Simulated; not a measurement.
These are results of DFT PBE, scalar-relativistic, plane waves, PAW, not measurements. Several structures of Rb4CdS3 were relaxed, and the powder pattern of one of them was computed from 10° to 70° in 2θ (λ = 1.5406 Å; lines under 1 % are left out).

Cu Kα1 powder pattern (kinematic, no thermal factors).
```json
{"2θ (°)": "12.29", "relative intensity": "100"}
{"2θ (°)": "15.81", "relative intensity": "51"}
{"2θ (°)": "17.20", "relative intensity": "20"}
{"2θ (°)": "18.90", "relative intensity": "12"}
{"2θ (°)": "22.61", "relative intensity": "87"}
{"2θ (°)": "24.73", "relative intensity": "71"}
{"2θ (°)": "25.51", "relative intensity": "27"}
{"2θ (°)": "25.66", "relative intensity": "61"}
{"2θ (°)": "29.63", "relative intensity": "14"}
{"2θ (°)": "30.93", "relative intensity": "50"}
{"2θ (°)": "31.31", "relative intensity": "38"}
{"2θ (°)": "31.94", "relative intensity": "51"}
{"2θ (°)": "33.04", "relative intensity": "8"}
{"2θ (°)": "34.80", "relative intensity": "7"}
{"2θ (°)": "36.49", "relative intensity": "13"}
{"2θ (°)": "37.37", "relative intensity": "9"}
{"2θ (°)": "37.48", "relative intensity": "27"}
{"2θ (°)": "38.34", "relative intensity": "77"}
{"2θ (°)": "39.89", "relative intensity": "4"}
{"2θ (°)": "40.41", "relative intensity": "8"}
{"2θ (°)": "41.41", "relative intensity": "34"}
{"2θ (°)": "41.71", "relative intensity": "9"}
{"2θ (°)": "42.30", "relative intensity": "9"}
{"2θ (°)": "42.39", "relative intensity": "8"}
{"2θ (°)": "44.96", "relative intensity": "11"}
{"2θ (°)": "46.16", "relative intensity": "13"}
{"2θ (°)": "46.61", "relative intensity": "8"}
{"2θ (°)": "46.79", "relative intensity": "7"}
{"2θ (°)": "48.74", "relative intensity": "4"}
{"2θ (°)": "49.18", "relative intensity": "12"}
{"2θ (°)": "50.04", "relative intensity": "21"}
{"2θ (°)": "50.30", "relative intensity": "2"}
{"2θ (°)": "50.73", "relative intensity": "11"}
{"2θ (°)": "50.89", "relative intensity": "15"}
{"2θ (°)": "51.49", "relative intensity": "5"}
{"2θ (°)": "52.40", "relative intensity": "14"}
{"2θ (°)": "52.73", "relative intensity": "11"}
{"2θ (°)": "53.30", "relative intensity": "7"}
{"2θ (°)": "53.96", "relative intensity": "3"}
{"2θ (°)": "54.61", "relative intensity": "13"}
{"2θ (°)": "54.69", "relative intensity": "15"}
{"2θ (°)": "56.92", "relative intensity": "2"}
{"2θ (°)": "57.06", "relative intensity": "2"}
{"2θ (°)": "57.70", "relative intensity": "23"}
{"2θ (°)": "57.93", "relative intensity": "5"}
{"2θ (°)": "58.47", "relative intensity": "6"}
{"2θ (°)": "59.01", "relative intensity": "2"}
{"2θ (°)": "60.53", "relative intensity": "7"}
{"2θ (°)": "60.97", "relative intensity": "3"}
{"2θ (°)": "61.51", "relative intensity": "9"}
{"2θ (°)": "61.88", "relative intensity": "2"}
{"2θ (°)": "61.95", "relative intensity": "4"}
{"2θ (°)": "62.02", "relative intensity": "3"}
{"2θ (°)": "63.65", "relative intensity": "3"}
{"2θ (°)": "64.16", "relative intensity": "3"}
{"2θ (°)": "64.45", "relative intensity": "10"}
{"2θ (°)": "64.75", "relative intensity": "5"}
{"2θ (°)": "64.97", "relative intensity": "4"}
{"2θ (°)": "65.33", "relative intensity": "9"}
{"2θ (°)": "65.47", "relative intensity": "3"}
{"2θ (°)": "66.76", "relative intensity": "6"}
{"2θ (°)": "67.54", "relative intensity": "17"}
{"2θ (°)": "68.12", "relative intensity": "3"}
{"2θ (°)": "69.32", "relative intensity": "10"}
```

Question: Which structure gives it?
A. Space group P4/mmm (No. 123), tetragonal, a = 6.409 Å, c = 10.730 Å. Rb is surrounded by 2 S at 3.23 Å, 2 Cd at 3.75 Å, 2 S at 3.75 Å and 1 Rb at 3.89 Å; around Cd lie 2 S at 2.35 Å and 8 Rb at 3.75 Å; S on a site of symmetry 4mm is surrounded by 1 Cd at 2.35 Å and 4 Rb at 3.23 Å; 1 more site not described.
B. Space group R3m (No. 160), trigonal, a = 9.384 Å, c = 15.455 Å. Rb on a site of symmetry m is surrounded by 3 S at 3.27–3.34 Å, 2 Rb at 3.67–3.85 Å, 1 Cd at 4.29 Å and 2 Rb at 4.32 Å; Cd is surrounded by 3 S at 2.52 Å and 3 Rb at 4.29 Å; around S lie 1 Cd at 2.52 Å and 4 Rb at 3.11–3.34 Å; 1 more site not described.
C. Space group I4/mmm (No. 139), tetragonal, a = 6.473 Å, c = 15.217 Å. Rb on a site of symmetry mmm is surrounded by 2 Cd at 3.24 Å, 2 S at 3.24 Å, 2 Rb at 3.80 Å and 4 S at 3.99 Å; around Cd lie 2 S at 2.34 Å and 4 Rb at 3.24 Å; S on a site of symmetry 4mm has 1 Cd at 2.34 Å and 4 Rb at 3.55 Å; 2 more sites not described.

Answer: B. Its strongest line, at 2θ = 12.29°, has d = λ/(2 sin θ) = 7.193 Å and is the (1 0 1) reflection of the conventional R3m cell with a = 9.384 Å, c = 15.455 Å. The others have their strongest lines at 27.8° (A); 27.5° (C).

The cells needn't be stable.
